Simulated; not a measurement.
# CuO (P6_3mc): a series of runs, part 2 of 2

### Step 3. Electric field gradients, PBE

Contents of input.yaml:

```yaml
crystal:
  lattice:
    - [3.28802443, 0.0, 0.0]
    - [-1.64401221, 2.84751268, 0.0]
    - [0.0, 0.0, 5.38502486]
  atoms:
    - { symbol: Cu, position: [0.6666666667, 0.3333333333, 0.0] }
    - { symbol: Cu, position: [0.3333333333, 0.6666666667, 0.5] }
    - { symbol: O, position: [0.6666666667, 0.3333333333, 0.6252] }
    - { symbol: O, position: [0.3333333333, 0.6666666667, 0.1252] }
kpoints:
  mp_grid: { grid: [9, 9, 5] }
scf:
  occupations: { method: fermi_dirac, width: 0.05 }
hamiltonian:
  xc: pbe
  pseudopotentials: { kind: all_electron, datasets: crystal }
output:
  forces: true
  stress: true
  eigenvalues: true
  efg: {}
```

Potentials or basis: all-electron PAW datasets made for the crystal.

The run is started by

```bash
> dft run input.yaml --threads 2 --pin off --max-ram 6144MiB --backend cpu --events-out ev --progress --plain --runs-dir out
```

Log:

```text
Warning: RAYON_NUM_THREADS=2 ignored (pool sized by the plan → 2); use --threads N
hamiltonian.pseudopotentials.datasets: crystal makes datasets for this crystal and solves the spheres of its atoms anew in each pass: cutoff 440.0 eV, the density's 1760.0 eV; for an error of 0.50 meV an atom under PBE, 2.0 meV for the cell; an energy difference from a run of another recipe may be off by several times the error for the cell, under r2SCAN by more, where some 0.1 meV an atom stays at smaller errors; O in spheres of 0.926 Å, 6 of its electrons in bands; Cu in spheres of 1.085 Å, 11 of its electrons in bands, 8 on its site; only band paths and densities of states list, in semicore columns, the levels of the semicore shells that are solved separately: 3s of Cu, 3p of Cu
Engine: dft, x86_64-unknown-linux-gnu
Pseudopotentials: kind: all_electron
Pseudopotential: Cu, paw, valence charge 19, recommended cutoff 440 eV (normal), crystal/all_electron/pbe/scalar/gaussian/Cu, Koelling and Harmon's equation, gaussian nucleus
Pseudopotential: O, paw, valence charge 6, recommended cutoff 440 eV (normal), crystal/all_electron/pbe/scalar/gaussian/O, Koelling and Harmon's equation, gaussian nucleus
Functional definition: PBE
  parameter kappa = 0.804
  parameter beta = 0.06672455060314922
  exchange = pbe_x(kappa = kappa, mu = beta*pi^2/3)
  correlation = pbe_c(beta = beta)
Crystal: 4 atoms, lattice volume = 50.418 Å³
Basis set: ecut = 440 eV, 1099 PW (Γ), exchange–correlation on 48×48×80 points (8 copies of the dense FFT grid, shifted against one another)
Bands: 21, of which v1, the nominal top of the filled ones, is band 17 counted from 1 (16 counted from 0)
Symmetry: 12 space group operations
Space group: P63mc (ITA 186), of the structure as read, at distance tolerance 3.7e-5 Å
k-points: 36 of 405 (time reversal used)
Non-local potential: Cu, projectors of the file, l = 0: 1, l = 1: 1, l = 2: 2
Non-local potential: O, projectors of the file, l = 0: 1, l = 1: 2
PAW form: soft (Blöchl's): semilocal exchange-correlation on the pseudo side does not see the compensation charge
PAW one-centre angular grid: Cu, 590 points (default); XC on its mesh's 1847 points in the sphere
PAW one-centre angular grid: O, 110 points (default); XC on its mesh's 1919 points in the sphere
Initial density: superposition of atomic densities (neutral atoms: chi_scale 0, normalization atom)
Initial wavefunctions: pseudopotential atomic-orbital guess
Functional: x = pbe(κ = 0.804, μ = 0.2195149727645171), c = pbe(β = 0.06672455060314922)
iter 1 solved again at ethr=8.50e-2 eV; its pass at ethr=1.00e-1 eV (dr2=2.89e1 eV) is discarded
SCF iter   1: F=—  HF=-94167.916893 eV  |F-HF|=—  |Δ(HF+E_count)|=         —  Δρ=2.40e-1  dr2=2.95e1  ethr=8.50e-2  ⟨swp⟩=2.0  Hψ=3694  notcnv=0
preconditioner: auto → Kerker (q_TF=auto, 2.555 Å⁻¹)  [metal: Δε(μ)=0.007 eV  Ē_g=9.098 eV  σ=0.050 eV  W_gap=0.04  n_scr=22 (ndim 8)  ℏωp=30.5 eV  f_vac=0.000  D(μ)=11.43/eV (n_scr^D=232)]
SCF iter   2: F=—  HF=-94164.013684 eV  |F-HF|=—  |Δ(HF+E_count)|=    3.90e0  Δρ=1.27e-1  dr2=4.35e0  ethr=8.50e-2  ⟨swp⟩=3.1  Hψ=1953  notcnv=0  defer=1
SCF iter   3: F=—  HF=-94162.193885 eV  |F-HF|=—  |Δ(HF+E_count)|=    1.82e0  Δρ=4.49e-2  dr2=1.28e0  ethr=1.28e-2  ⟨swp⟩=3.0  Hψ=1919  notcnv=0
SCF iter   4: F=—  HF=-94161.921043 eV  |F-HF|=—  |Δ(HF+E_count)|=   2.73e-1  Δρ=2.47e-2  dr2=1.32e-1  ethr=3.77e-3  ⟨swp⟩=2.4  Hψ=1528  notcnv=0
SCF iter   5: F=—  HF=-94161.920859 eV  |F-HF|=—  |Δ(HF+E_count)|=   1.85e-4  Δρ=1.31e-2  dr2=4.80e-2  ethr=3.87e-4  ⟨swp⟩=2.4  Hψ=1891  notcnv=0  defer=4
iter 6 solved again at ethr=5.52e-6 eV; its pass at ethr=1.41e-4 eV (dr2=1.88e-3 eV) is discarded
SCF iter   6: F=—  HF=-94161.920695 eV  |F-HF|=—  |Δ(HF+E_count)|=   1.63e-4  Δρ=2.22e-3  dr2=1.90e-3  ethr=5.52e-6  ⟨swp⟩=2.3  Hψ=3294  notcnv=0  defer=3
SCF iter   7: F=—  HF=-94161.921025 eV  |F-HF|=—  |Δ(HF+E_count)|=   3.30e-4  Δρ=8.68e-4  dr2=4.95e-4  ethr=5.52e-6  ⟨swp⟩=2.3  Hψ=1418  notcnv=0
SCF iter   8: F=—  HF=-94161.921262 eV  |F-HF|=—  |Δ(HF+E_count)|=   2.37e-4  Δρ=3.87e-4  dr2=5.65e-5  ethr=1.45e-6  ⟨swp⟩=3.0  Hψ=1501  notcnv=0
SCF iter   9: F=—  HF=-94161.921310 eV  |F-HF|=—  |Δ(HF+E_count)|=   4.71e-5  Δρ=1.27e-4  dr2=7.23e-6  ethr=1.66e-7  ⟨swp⟩=3.0  Hψ=1569  notcnv=0
SCF iter  10: F=—  HF=-94161.921319 eV  |F-HF|=—  |Δ(HF+E_count)|=   9.55e-6  Δρ=6.27e-5  dr2=2.12e-6  ethr=2.13e-8  ⟨swp⟩=3.0  Hψ=1838  notcnv=0
SCF iter  11: F=—  HF=-94161.921320 eV  |F-HF|=—  |Δ(HF+E_count)|=   7.22e-7  Δρ=3.44e-5  dr2=6.57e-7  ethr=6.22e-9  ⟨swp⟩=3.0  Hψ=1456  notcnv=0
SCF iter  12: F=-94161.921320 eV  HF=-94161.921320 eV  |F-HF|=9.50e-9  |Δ(HF+E_count)|=   1.43e-7  Δρ=4.20e-6  dr2=9.45e-9  ethr=1.93e-9  ⟨swp⟩=3.0  Hψ=1626  notcnv=0
SCF 1 converged in 12 iterations: F = -94161.921318 eV  dr2 = 9.45e-9
  Residual-converged pass: ⟨swp⟩=3.6  Hψ=1980  notcnv=0  max |occ|·‖R‖ = 6.7e-6 eV (tolerance 6.7e-6 eV)  dr2=9.60e-9  dr2_onsite=6.23e-9  max |Δocc| = 5.2e-10
SCF converged after 12 iterations
Free energy (F): -94161.921318 eV
Harris-Foulkes:  -94161.921318 eV  (|F-HF|=9.50e-9)
Internal energy: -94161.870501 eV  (E = F + TS)
E sigma→0 (E₀):  -94161.895909 eV
Entropy (-TS):   -0.050817 eV (-12.704 meV/atom)
Past the cutoff: the bands carry plane waves up to 1.75 times it, of which those up to 1.5 times it add -0.000170 eV an atom, each by itself; the spheres take 0.000176 eV an atom off the energy for waves past 1.75 times it
By the cutoff:   a pressure is off by up to 0.007 GPa (1.2 times the spheres' own share and the shells' term, over an atom's volume, and 0.004 GPa: a bound that held against runs at twice the plane waves)
Past the cutoffs: a stress includes 0.0021 GPa for waves and charges beyond them, in addition to the slope of what the spheres take
In the spheres:  the bands' charges fall short by 9.8e-7 e at most (sound up to 1e-3), those of shells solved beside the bands by 1.3e-7 e (sound up to 5e-4)
Fermi energy:    8.286709 eV
--- Per-component energies (eV) ---
  E_band       = 134.595181
  E_kinetic    = 590.961877
  E_local      = -8186.228724  (includes V_loc(G=0)·N_el)
  E_nonlocal   = 318.467264
  E_hartree    = 3933.193819
  E_xc         = -232.106179
  E_vxc        = -280.377178  (∫ρ·V_xc dr)
  E_paw        = -97511.884056  (= ΣΔE_a)
  E_vpaw       = -13291.584885  (= ΣTr[D̂ρ^β])
  E_ewald      = -6191.243701
  E_smearing   = -0.050817  (= −TS)
  E_closure    = 13116.969199  (closes the sum)
  Σ components = -94161.921318   (vs F -94161.921318, Δ=0.00e0)
  The terms above E_closure are by the made datasets' own strengths, without shells solved beside the bands.
--- Forces (eV/Å), atoms counted from 1 ---
  atom   1  Cu    -0.00000000    -0.00000000    -0.07331346
  atom   2  Cu     0.00000000     0.00000000    -0.07331346
  atom   3  O      0.00000000    -0.00000000     0.07330798
  atom   4  O      0.00000000     0.00000000     0.07330798
  max |Σ_I F_I| component: 1.10e-5 eV/Å
--- Stress (GPa, compression-positive) ---
       -9.580072       0.000000      -0.000000
        0.000000      -9.580072      -0.000000
       -0.000000      -0.000000      -8.182018
  P = ⅓ Tr σ = -9.1141 GPa (-91.141 kbar)
  It holds what live shells' own plane waves past their cutoff add
--- PAW observables at the nuclei: V_zz in 10²¹ V/m², potentials from the cell's mean, atoms counted from 1 ---
  atom   1  Cu V_zz =    -0.769340   η = 0.0000   by run symmetry: allowed
            electrostatic potential = -3754.030991 V   contact ρ = 147617.848680 e/Å³
  atom   2  Cu V_zz =    -0.769340   η = 0.0000   by run symmetry: allowed
            electrostatic potential = -3754.030991 V   contact ρ = 147617.848680 e/Å³
  atom   3  O  V_zz =    -0.608174   η = 0.0000   by run symmetry: allowed
            electrostatic potential = -622.000458 V   contact ρ = 2159.713364 e/Å³
  atom   4  O  V_zz =    -0.608174   η = 0.0000   by run symmetry: allowed
            electrostatic potential = -622.000458 V   contact ρ = 2159.713364 e/Å³
--- Band table (eV; the first three rows and the last of 36) ---
  k-point 0: bands = ["-10.0247", "-9.4783", "2.8711", "3.9454", "3.9454", "3.9588", "4.1367", "4.1367", "6.3477", "6.3477", "6.6126", "6.6126", "6.7055", "8.3105", "8.3105", "8.9184", "9.0260", "9.0260", "9.2028"]
  k-point 1: bands = ["-9.9745", "-9.5325", "2.9215", "3.7900", "3.9573", "3.9573", "4.1113", "4.1113", "6.3803", "6.3803", "6.5971", "6.5971", "6.9015", "8.3764", "8.3764", "8.4485", "8.9570", "8.9570", "9.9198"]
  k-point 2: bands = ["-9.8410", "-9.6722", "3.1030", "3.4284", "3.9944", "3.9944", "4.0527", "4.0527", "6.4599", "6.4599", "6.5441", "6.5441", "7.3786", "7.9286", "8.5533", "8.5533", "8.7761", "8.7761", "11.0171"]
  k-point 35: bands = ["-9.3514", "-9.3514", "3.3058", "3.3058", "3.6764", "3.6831", "4.5170", "4.5170", "6.2504", "6.3149", "6.6713", "6.6713", "6.9282", "6.9282", "7.0780", "7.3498", "7.8681", "7.8681", "16.2491"]
```

Run time: 10 s. Hardware: 2 threads of Intel Xeon at 2.60GHz (Ice Lake), shared host; peak memory 0.74 GiB.

What came out:

```
Free energy            : -94161.9213 eV
Pressure               : -9.1 GPa
Largest force          : 0.073 eV/Å
Band gap on the k mesh : none (metal or under the smearing width)
```

Forces on the atoms (eV/Å):
```
Cu   0.000  0.000 -0.073
Cu   0.000  0.000 -0.073
O    0.000  0.000  0.073
O    0.000  0.000  0.073
```

Caveat: the run has no spin polarisation; semilocal functionals often make such compounds metallic where correlation or magnetic order opens a gap, which also shifts bond lengths. With open d or f shells a metallic result of PBE can be an artefact of self-interaction; +U or a hybrid may open a gap.

### Step 4. Density of states, PBE

input.yaml: that of step 3 with these lines changed.

```diff
@@ -21,2 +21,4 @@
   eigenvalues: true
-  efg: {}
+  dos: { projected: false, de: 0.1, e_range: [-10, 8] }
+  elf: true
+  volumetric_format: npy
```

The run is started by

```bash
> dft run input.yaml --threads 2 --pin off --max-ram 6144MiB --backend cpu --events-out ev --progress --plain --runs-dir out
```

Wall time 12 s (2 threads of Intel Xeon at 2.60GHz (Ice Lake), shared host); peak memory 0.74 GiB.

The run converged. Its results:

```yaml
Free_energy: -94161.9213 eV
Pressure: -9.1 GPa
Largest_force: 0.073 eV/Å
Band_gap_on_the_k_mesh: none (metal or under the smearing width)
```

Forces in eV/Å, atoms in the order of the input:
```
Cu   0.000  0.000 -0.073
Cu   0.000  0.000 -0.073
O    0.000  0.000  0.073
O    0.000  0.000  0.073
```

Stress tensor (GPa, compression positive):
```
-9.58  0.00  0.00
 0.00 -9.58  0.00
 0.00  0.00 -8.18
```

Levels at points of the mesh, in eV from the Fermi level:
| k point | band 13 | band 14 | band 15 | band 16 | band 17 | band 18 | band 19 |
| --- | --- | --- | --- | --- | --- | --- | --- |
| (0.00, 0.00, 0.00) | -1.58 | 0.02 | 0.02 | 0.63 | 0.74 | 0.74 | 0.92 |

States per cell in windows of 0.5 eV (zero at the Fermi level; states under -8 eV left out):
```tsv
from (eV)	total
-8.0	0.00
-7.5	0.00
-7.0	0.00
-6.5	0.00
-6.0	0.00
-5.5	3.21
-5.0	1.01
-4.5	6.11
-4.0	1.66
-3.5	0.00
-3.0	0.00
-2.5	1.31
-2.0	7.69
-1.5	3.02
-1.0	2.94
-0.5	3.44
0.0	1.49
0.5	0.11
1.0	0.01
1.5	0.04
2.0	0.07
2.5	0.12
3.0	0.16
3.5	0.18
4.0	0.25
4.5	0.31
5.0	0.42
5.5	0.57
6.0	0.58
6.5	0.56
```

Caveat: the program warned that the printed levels may be off, so bands, gaps and densities of states are rough; the run has no spin polarisation; semilocal functionals often make such compounds metallic where correlation or magnetic order opens a gap, which also shifts bond lengths. With open d or f shells a metallic result of PBE can be an artefact of self-interaction; +U or a hybrid may open a gap.
